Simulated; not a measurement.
All numbers below come from DFT PBE, scalar-relativistic, plane waves, PAW. All cells share a 420 eV cutoff and Γ-centred k meshes spaced about 0.3 Å⁻¹ or finer (0.25 for metals, 2π included). No spin polarisation.

All energies are static (0 K, no zero-point motion).

Compare these two cells of LaZr4O3, each relaxed at this level.

A.

```xyz
8
Lattice="3.3267 0.0000 0.0000 -1.6633 2.8810 0.0000 0.0000 0.0000 13.6352" Properties=species:S:1:pos:R:3 pbc="T T T"
La    0.0000    0.0000    0.0000
Zr    0.0000    1.9207    8.1225
Zr    1.6633    0.9603    5.5127
Zr    0.0000    1.9207    2.9373
Zr    1.6633    0.9603   10.6978
O     0.0000    0.0000    6.8176
O     0.0000    1.9207   11.9772
O     1.6633    0.9603    1.6580
```

B.

```xyz
8
Lattice="3.2123 0.0000 0.0000 -1.6062 2.7819 0.0000 0.0000 0.0000 14.4473" Properties=species:S:1:pos:R:3 pbc="T T T"
La    0.0000    0.0000    0.0000
Zr    1.6062    0.9273    5.7851
Zr    0.0000    1.8546    8.6621
Zr    1.6062    0.9273   11.4719
Zr    0.0000    1.8546    2.9754
O     0.0000    0.0000    4.4643
O     0.0000    0.0000    9.9830
O     0.0000    0.0000    7.2236
```

**Question.** Which form is favoured at zero pressure, and by what margin per atom?

**Answer.** A is lower, by 255 meV/atom. A has space group P-3m1 (No. 164), 16.3 Å³/atom and no gap on its mesh; B has space group P-3m1 (No. 164), 16.1 Å³/atom and no gap. Counting O atoms around La and Zr (those within 1.25 times the shortest such distance or 1.15 times the sum of covalent radii; a plus sign parts nearer from farther groups; the shortest distance is added where it is long for a bond; a slash parts the counts of unlike sites), A has La 6, Zr 3 and B has La 2+12 from 4.5 Å, Zr 3/6. Both come from trial cells of a structure search.

In P-3m1 at 16.3 Å³/atom, P-3m1 at 16.1 Å³/atom an odd number of electrons in the primitive cell allows no gap without spin; a larger cell or a magnetic state could open one. Trial moments fell under 0.15 μB along the way in P-3m1; another start might hold them. With atoms moved at random, A came back. B had no clear such test and can be a saddle point.

Wall time of the runs, where recorded: PBE single point (2 runs, 8 atoms), 15 s each on one thread; PBE cell relaxation (2 runs, 8 atoms), 44 to 88 s each on one thread; PBE phonon run, 20 min on 3 threads. They ran on Intel Xeon 6975P-C (Granite Rapids). Launch command of the longest: `dft run input.yaml --threads 3 --pin off --max-ram 7680MiB --backend cpu --events-out ev --progress --plain --runs-dir out`. Each time covers all that its run computed. The hosts were shared with other jobs. The program was a development build.
